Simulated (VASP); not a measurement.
# Ti₅B₁₂: saddle point by the improved dimer method

Ti₅B₁₂, defect, 17 atoms in the cell. PBE, improved dimer method; PAW potentials Ti_sv, B (PBE set).

Path: a Ti atom hops into a neighbouring Ti vacancy; Atoms free in the vibrations (from 0): 0, 5, 8, 11, 14.

## Input

INCAR.step1:
```
PREC     = Accurate       # precision mode
ENCUT    = 350            # plane-wave cutoff, eV
EDIFF    = 1E-7           # SCF threshold, eV
ISMEAR   = 1              # smearing method
SIGMA    = 0.1            # smearing width, eV
LREAL    = F              # projectors in reciprocal space
LASPH    = T              # aspherical terms in the spheres
NELM     = 100            # most SCF steps
ALGO     = Normal         # electronic algorithm
LWAVE    = F              # write WAVECAR
LCHARG   = F              # write CHGCAR
ISYM     = 0            
KPAR     = 8            
IBRION   = 2              # ionic algorithm
NSW      = 100            # ionic steps
ISIF     = 2              # what is computed and relaxed
EDIFFG   = -0.005         # ionic threshold
POTIM    = 0.5            # step
```

INCAR.step2, as INCAR.step1 but for:
```
- EDIFF = 1E-7
- EDIFFG = -0.005
+ EDIFF = 1E-6
+ EDIFFG = -0.02
```

INCAR.step3, as INCAR.step2 but for:
```
- IBRION = 2
- NSW = 100
- ISIF = 2
- POTIM = 0.5
+ IBRION = 44
+ NSW = 300
```

INCAR.step4, as INCAR.step3 but for:
```
- EDIFF = 1E-6
- IBRION = 44
- NSW = 300
- EDIFFG = -0.02
+ EDIFF = 1E-7
+ IBRION = 5
+ NFREE = 2
+ POTIM = 0.015
+ NSW = 1
```

KPOINTS:
```
k-points
0
Gamma
  3 2 5
```

POSCAR.step1:
```
Ti5B12
1.0
    6.0584000000      0.0000000000      0.0000000000
   -4.5438000000      7.8700924593      0.0000000000
    0.0000000000      0.0000000000      3.2284000000
Ti B
5 12
Direct
    0.0000000000      0.3333333333      0.0000000000
    0.0000000000      0.6666666667      0.0000000000
    0.5000000000      0.0000000000      0.0000000000
    0.5000000000      0.3333333333      0.0000000000
    0.5000000000      0.6666666667      0.0000000000
    0.3333333334      0.1111111111      0.5000000000
    0.3333333333      0.4444444444      0.5000000000
    0.3333333333      0.7777777778      0.5000000000
    0.8333333334      0.1111111111      0.5000000000
    0.8333333333      0.4444444444      0.5000000000
    0.8333333333      0.7777777778      0.5000000000
    0.1666666666      0.2222222222      0.5000000000
    0.1666666666      0.5555555556      0.5000000000
    0.1666666666      0.8888888889      0.5000000000
    0.6666666666      0.2222222222      0.5000000000
    0.6666666666      0.5555555556      0.5000000000
    0.6666666666      0.8888888889      0.5000000000
```

POSCAR.step2:
```
Ti5B12
1.0
    6.0584000000      0.0000000000      0.0000000000
   -4.5438000000      7.8700924593      0.0000000000
    0.0000000000      0.0000000000      3.2284000000
Ti B
5 12
Direct
    0.0000000000      0.0000000000      0.0000000000
    0.0000000000      0.6666666667      0.0000000000
    0.5000000000      0.0000000000      0.0000000000
    0.5000000000      0.3333333333      0.0000000000
    0.5000000000      0.6666666667      0.0000000000
    0.3333333334      0.1111111111      0.5000000000
    0.3333333333      0.4444444444      0.5000000000
    0.3333333333      0.7777777778      0.5000000000
    0.8333333334      0.1111111111      0.5000000000
    0.8333333333      0.4444444444      0.5000000000
    0.8333333333      0.7777777778      0.5000000000
    0.1666666666      0.2222222222      0.5000000000
    0.1666666666      0.5555555556      0.5000000000
    0.1666666666      0.8888888889      0.5000000000
    0.6666666666      0.2222222222      0.5000000000
    0.6666666666      0.5555555556      0.5000000000
    0.6666666666      0.8888888889      0.5000000000
```

POSCAR.step3:
```
Ti5B12                                  
1.0
    6.0584000000      0.0000000000      0.0000000000
   -4.5438000000      7.8700924593      0.0000000000
    0.0000000000      0.0000000000      3.2284000000
Ti B
5 12
Direct
    0.0029696323      0.1704263543      0.0026486844
    0.9978522138      0.6743318524      0.9987685011
    0.4796890984      0.0055412250     -0.0055500539
    0.5250916296      0.3478070775      0.9979866931
    0.4951779331      0.6729531774     -0.0065046312
    0.3353170735      0.1195836052      0.4984714694
    0.3398964903      0.4577137279      0.5001249471
    0.3372892802      0.7883805571      0.4966714453
    0.8064614006      0.1142463397      0.5122050810
    0.8342144449      0.4542542478      0.5063462075
    0.8310690170      0.7884517745      0.5052892142
    0.1966224050      0.2408109379      0.5039431693
    0.1578449919      0.5665212472      0.4940976297
    0.1593496960      0.8990550246      0.5041519284
    0.6609952210      0.2321710155      0.5002573560
    0.6713771452      0.5698522448      0.5047815378
    0.6656036154      0.8978489777      0.4987562386

    0.4782398617     -0.8428072347     -0.0000000484
   -0.0148203444      0.0401528528      0.0000000778
   -0.0225816646      0.0630677503      0.0000000433
   -0.0225243049      0.0630229353      0.0000000533
   -0.0475786086      0.0344519187     -0.0000000857
   -0.0288900966      0.0621871711     -0.0000000356
   -0.0333758153      0.0509021213     -0.0000000244
   -0.0304896330      0.0476157605      0.0000000093
   -0.0338100808      0.0667711558      0.0000000297
   -0.0277039849      0.0511759111     -0.0000000240
   -0.0311278074      0.0422399003      0.0000000125
   -0.0338403910      0.0668852431     -0.0000000080
   -0.0311297081      0.0425838988     -0.0000000067
   -0.0277541177      0.0513978338      0.0000000122
   -0.0288753515      0.0619998712     -0.0000000123
   -0.0304421062      0.0475288745     -0.0000000374
   -0.0332958468      0.0508240360      0.0000000444
```

POSCAR.step4:
```
Ti5B12
1.0
    6.0584000000      0.0000000000      0.0000000000
   -4.5438000000      7.8700924593      0.0000000000
    0.0000000000      0.0000000000      3.2284000000
Ti B
5 12
Selective dynamics
Direct
    0.9998728791      0.1766042560      0.0017802455  T T T
    0.9997831185      0.6764900002      0.0004443056  F F F
    0.4666477610      0.0008859413      0.0009090524  F F F
    0.5330047410      0.3520565920      0.0009152412  F F F
    0.4997312340      0.6764269504      0.0003798138  F F F
    0.3291526350      0.1190875982      0.5007624717  T T T
    0.3382591116      0.4596571989      0.5003956161  F F F
    0.3261090599      0.7847910062      0.5004003698  F F F
    0.7577493239      0.0941012987      0.5014344594  T T T
    0.8426262650      0.4583445617      0.5006644741  F F F
    0.8312593058      0.7869701637      0.5003661111  F F F
    0.2419642834      0.2587813908      0.5014501387  T T T
    0.1683079880      0.5659161043      0.5003643371  F F F
    0.1569801195      0.8945992554      0.5006787505  F F F
    0.6706345808      0.2338752479      0.5007208833  T T T
    0.6734393290      0.5681255259      0.5004209491  F F F
    0.6612995528      0.8932362949      0.5003581985  F F F
```

POSCAR.step5:
```
Ti5B12
1.0
    6.0584000000      0.0000000000      0.0000000000
   -4.5438000000      7.8700924593      0.0000000000
    0.0000000000      0.0000000000      3.2284000000
Ti B
5 12
Selective dynamics
Direct
    0.0020090483      0.3309037947      0.0000000388  T T T
    0.9979909877      0.6690963080      0.9999999603  F F F
    0.5000000413      0.0000000002      0.0000000013  F F F
    0.4934043708      0.3298475292      0.9999999598  F F F
    0.5065955386      0.6701523873      0.0000000399  F F F
    0.3309286516      0.1094662811      0.4999999975  T T T
    0.3328402468      0.4437889062      0.5000000037  F F F
    0.3342373631      0.7792787973      0.4999999996  F F F
    0.8338442006      0.1097754344      0.5000000085  T T T
    0.8329869510      0.4439663922      0.4999999925  F F F
    0.8361381025      0.7813465062      0.4999999974  F F F
    0.1638619332      0.2186534852      0.5000000025  T T T
    0.1670129351      0.5560336210      0.5000000033  F F F
    0.1661558258      0.8902245360      0.4999999934  F F F
    0.6657627481      0.2207212253      0.5000000018  T T T
    0.6671596415      0.5562110527      0.4999999935  F F F
    0.6690714135      0.8905337429      0.5000000062  F F F
```

Commands (each step's output is kept before the next begins):
```
cat potpaw_PBE.64/Ti_sv/POTCAR potpaw_PBE.64/B/POTCAR > POTCAR
cp INCAR.step1 INCAR
cp POSCAR.step1 POSCAR
mpirun -np 8 vasp_std > vasp.out
cp INCAR.step2 INCAR
cp POSCAR.step2 POSCAR
mpirun -np 8 vasp_std > vasp.out
# the block under the positions in POSCAR is the starting axis: the straight line between the two relaxed ends
cp INCAR.step3 INCAR
cp POSCAR.step3 POSCAR
mpirun -np 8 vasp_std > vasp.out
# POSCAR: the saddle point
cp INCAR.step4 INCAR
cp POSCAR.step4 POSCAR
mpirun -np 8 vasp_std > vasp.out
# POSCAR: the relaxed minimum
cp POSCAR.step5 POSCAR
mpirun -np 8 vasp_std > vasp.out
```

## Result

- Barrier (eV): 5.385
- Barrier with zero-point energies (eV): 5.405
- Imaginary frequency (cm⁻¹): 168
- Imaginary modes at the saddle: 1
- Attempt frequency (THz): 5.9
- Force evaluations of the dimer: 57
- Largest force left (eV/Å): 0.0200

Vibrations (cm⁻¹; a negative value is imaginary):

| Mode | Minimum | Saddle |
|---|---|---|
| 1 | 878 | 1111 |
| 2 | 830 | 1108 |
| 3 | 813 | 754 |
| 4 | 783 | 745 |
| 5 | 693 | 706 |
| 6 | 622 | 685 |
| 7 | 567 | 671 |
| 8 | 550 | 615 |
| 9 | 507 | 602 |
| 10 | 466 | 459 |
| 11 | 424 | 412 |
| 12 | 401 | 400 |
| 13 | 293 | 272 |
| 14 | 280 | 164 |
| 15 | 270 | -168 |

Harmonic rate, classical:

| Temperature (K) | Jumps per second |
|---|---|
| 300 | 2.1e-78 |
| 600 | 3.5e-33 |
| 900 | 4.2e-18 |

The cell is TiB2 (18 atoms) with one Ti atom missing.

Limits: the cell holds 17 atoms, so the vacancy or interstitial meets its own images and the barrier isn't that of a lone defect; the attempt frequency counts five atoms alone, the hopping one and four around it, while all others are held.

VASP 6.6.1 took 1132 s on 8 cores (Intel Xeon 6975P-C (Granite Rapids)), a shared host.
